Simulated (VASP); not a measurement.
Here is a VASP 6.6.1 calculation.

Contents of INCAR:

```
SYSTEM = SnS
PREC = Accurate ; ENCUT = 520
EDIFF = 1E-6 ; ISMEAR = -1
SIGMA = 0.05 ; LREAL = .False.
LASPH = .True. ; NELM = 60
ALGO = Fast ; ISIF = 2
LWAVE = .False. ; LCHARG = .False.
```

The input KPOINTS:

```
Automatic mesh
0
Gamma
  7 7 7
  0 0 0
```

Contents of POSCAR:

```
SnS
1.0
    3.6631762100      0.0000000000      0.0000000000
    0.0000000000      3.6631762100      0.0000000000
    0.0000000000      0.0000000000      3.6631762100
Sn S
1 1
Direct
    0.0000000000      0.0000000000      0.0000000000
    0.5000000000      0.5000000000      0.5000000000
```

The input KPOINTS_OPT:

```
path GXMGRX,MR
20
line-mode
reciprocal
 0.0000000000  0.0000000000  0.0000000000  G
 0.0000000000  0.5000000000  0.0000000000  X

 0.0000000000  0.5000000000  0.0000000000  X
 0.5000000000  0.5000000000  0.0000000000  M

 0.5000000000  0.5000000000  0.0000000000  M
 0.0000000000  0.0000000000  0.0000000000  G

 0.0000000000  0.0000000000  0.0000000000  G
 0.5000000000  0.5000000000  0.5000000000  R

 0.5000000000  0.5000000000  0.5000000000  R
 0.0000000000  0.5000000000  0.0000000000  X

 0.5000000000  0.5000000000  0.0000000000  M
 0.5000000000  0.5000000000  0.5000000000  R
```

Potentials or basis: VASP PAW LDA potentials, release 64 (Sn_d, S).

Launch:

```bash
$ cat potpaw_LDA.64/Sn_d/POTCAR potpaw_LDA.64/S/POTCAR > POTCAR
$ mpirun -np 1 vasp_std > vasp.out
```

**Question.** Estimate the pressure.

**Answer.** -8.9 GPa.

**Question.** Predict the band gap along the path.

**Answer.** None (metal or under the smearing width).

Levels at the corners of the path, in eV from the Fermi level:
```csv
point,band 7,band 8,band 9,band 10,band 11,band 12,band 13,band 14
Γ,-5.71,-1.67,-1.67,-1.67,4.89,4.89,5.75,5.75
X,-7.97,-0.64,-0.64,0.00,0.27,3.40,3.40,6.82
X,-7.97,-0.64,-0.64,0.00,0.27,3.40,3.40,6.82
M,-5.88,-4.47,-4.47,-0.33,3.78,3.78,5.04,6.70
M,-5.88,-4.47,-4.47,-0.33,3.78,3.78,5.04,6.70
Γ,-5.71,-1.67,-1.67,-1.67,4.89,4.89,5.75,5.75
Γ,-5.71,-1.67,-1.67,-1.67,4.89,4.89,5.75,5.75
R,-4.35,-2.61,-2.61,-2.61,-0.72,-0.72,-0.72,12.82
R,-4.35,-2.61,-2.61,-2.61,-0.72,-0.72,-0.72,12.82
X,-7.97,-0.64,-0.64,0.00,0.27,3.40,3.40,6.82
M,-5.88,-4.47,-4.47,-0.33,3.78,3.78,5.04,6.70
R,-4.35,-2.61,-2.61,-2.61,-0.72,-0.72,-0.72,12.82
```

Caveat: spin-orbit coupling is left out, which moves the levels of the heavy elements.

Timing: the LDA band structure behind this (2 atoms in its input) needed 63 s (wall time) on one MPI rank of AMD EPYC 7R43 (Zen 3). The host was shared with other jobs, which can slow a run.
